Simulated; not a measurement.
Computed with DFT PBE, scalar-relativistic, plane waves, PAW. Settings of the last relaxation (5-atom cell): 420 eV, 18×18×18 k points, Gaussian smearing of 0.10 eV, no spin polarisation.

Formation energies are uncorrected and count from the elements' standard states at the same level.

Task: Suggest a trial structure for a tetragonal metal that holds N and 1 more element, with a formation energy near −0.62 eV/atom and a density near 3.34 g/cm³, in a cell of 5 atoms. Its symmetry should be I4/mmm (No. 139).

Result: Al3N2, space group I4/mmm (No. 139). Around Al on a site of symmetry 4/mmm lie 2 N at 2.37 Å, 4 Al at 2.82 Å and 8 Al at 3.09 Å; Al on a site of symmetry 4mm is surrounded by 5 N at 1.99–2.09 Å, 8 Al at 2.82–2.90 Å and 4 Al at 3.09 Å; around N lie 5 Al at 1.99–2.09 Å and 1 Al at 2.37 Å.

```
Al N
1.0
    -1.40966    1.40966    6.82059
     1.40966   -1.40966    6.82059
     1.40966    1.40966   -6.82059
Al N
3 2
Direct
  0.00000 0.00000 0.00000
  0.32707 0.32707 0.00000
  0.67293 0.67293 0.00000
  0.17362 0.17362 0.00000
  0.82638 0.82638 0.00000
```

* Volume per atom: 10.84 Å³
* Density: 3.34 g/cm³
* Formation energy: −0.62 eV/atom
* Gap on the 18×18×18 mesh of the 5-atom cell: 0 eV (a metal)

The structure comes from a generated guess, relaxed at this level; another structure or a mixture of phases may lie lower. The answer needn't be unique; the calculation gave this one.

An odd number of electrons in the primitive cell allows no gap without spin; a larger cell or a magnetic state could open one. Symmetry constrained the relaxation, so the result can be a saddle point. Another cell of Al3N2 relaxed alike, in P2_1/m, lies 92 meV/atom lower, so this cell isn't the stable form at this level.

Wall-clock times, where recorded: PBE single point (3 runs, 5 atoms), 3.2 to 26 s each; PBE cell relaxation (3 runs, 5 to 10 atoms), 48 s to 4.9 min each. They ran on one thread of Arm Neoverse V1. Launch command: `dft run input.yaml --threads 1 --pin off --max-ram 2560MiB --backend cpu --events-out ev --progress --plain --runs-dir out`. This isn't a like-for-like benchmark. The hosts were shared with other jobs. The program was a development build.
